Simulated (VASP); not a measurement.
Runs of VASP 6.6.1 on Ge24H8F. The cell holds a slab with vacuum, 66 atoms: a = 11.316 Å, b = 11.316 Å, c = 23.742 Å, α = 90.00°, β = 90.00°, γ = 90.00°. The cell was built by a generator and needn't be a form met in nature.

```tsv
task	level	cell	gap on the mesh (eV)	largest force (eV/Å)
single point	RPBE	as given	0.48	0.35
single point	PBE	as given	0.43	0.27
single point	RPBE+D3(BJ)	as given	0.48	(a)
relaxation of the atoms	PBE+D3(BJ)	atoms relaxed	0.43	-
```

Alike in all rows: potentials or basis VASP PAW PBE potentials, release 64 (Ge_d, H, F); no spin polarisation; k mesh 1 × 1 × 1; cutoff (eV) 400; smearing gaussian 0.05 eV.

Fill in the values left out.

(a) 0.69.

Caveats: the PAW data sets were made with another functional, which shifts forces and pressure a little (some runs).

A k mesh can miss the band edges, and the runs leave out spin-orbit coupling on Ge.

Time and hardware: 4 timed runs behind this (inputs of 66 atoms) needed 5.5 to 64 min of wall time each, on one NVIDIA H100 GPU, with one MPI rank of AMD EPYC 7R13 (Zen 3). The hosts and some GPUs were shared, so the times are rough.
